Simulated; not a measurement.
This guess for SiMo5 is about to be relaxed.

```cif
data_structure
_symmetry_space_group_name_H-M 'P 1'
_symmetry_Int_Tables_number 1
_cell_length_a 4.5500
_cell_length_b 4.5500
_cell_length_c 5.5800
_cell_angle_alpha 90.000
_cell_angle_beta 90.000
_cell_angle_gamma 120.000
_cell_volume 100.04
loop_
_atom_site_label
_atom_site_type_symbol
_atom_site_fract_x
_atom_site_fract_y
_atom_site_fract_z
_atom_site_occupancy
Si1 Si 0.00000 0.00000 0.00000 1
Mo1 Mo 0.66667 0.33333 0.83333 1
Mo2 Mo 0.33333 0.66667 0.66667 1
Mo3 Mo 0.33333 0.66667 0.16667 1
Mo4 Mo 0.66667 0.33333 0.33333 1
Mo5 Mo 0.00000 0.00000 0.50000 1
```

Theory: DFT PBE, scalar-relativistic, plane waves, PAW. Cutoff 420 eV, Gaussian smearing, Γ-centred meshes. Cell and atoms relax first on a coarse mesh, the cell is then made exact in the group found at 0.06 to 0.08 Å, and last on a converged mesh; the steps can't lower the symmetry of their start. No spin polarisation.

A guess keeps its type if space group and coordination stay and the shape of the cell changes little (axis ratios within about 15 %, angles within 6°); the volume may change.

Task: Does this structure survive the relaxation?

Result: It keeps its type. The symmetry stays P-3m1 (No. 164). The volume per atom shrinks by 9.0 %, from 16.7 to 15.2 Å³. The shortest distance goes from 2.79 Å (Si–Mo and Mo–Mo) to 2.67 Å (Mo–Mo). The ratio c/a of the conventional cell changes by a factor of 0.99. Counting neighbours within 15 % of an atom's shortest distance, the start has Mo 8, Si 8 and the end Mo 8, Si 8.

Formation energies are uncorrected and refer to the elements' standard structures at the same level.

Task: At what energy does it end?

Result: −0.07 eV/atom. Whether it is stable depends on the other phases of the system, which aren't compared here.

The last run used a 12×12×6 mesh (in the run's order of axes) for its 6-atom cell and Gaussian smearing of 0.10 eV. A later test with randomly moved atoms came back to the same energy, though modes that don't fit the test's cell weren't probed.

Wall time of the runs with 6 atoms in the input, where recorded: PBE single point, 24 s; PBE cell relaxation (2 runs), 15 s to 2.4 min each. They ran on one thread of Intel Xeon at 2.7 GHz. Launch command: `dft run input.yaml --threads 1 --pin off --max-ram 2560MiB --backend cpu --events-out ev --progress --plain --runs-dir out`. Each time covers all that its run computed. The hosts were shared with other jobs. The program was a development build.
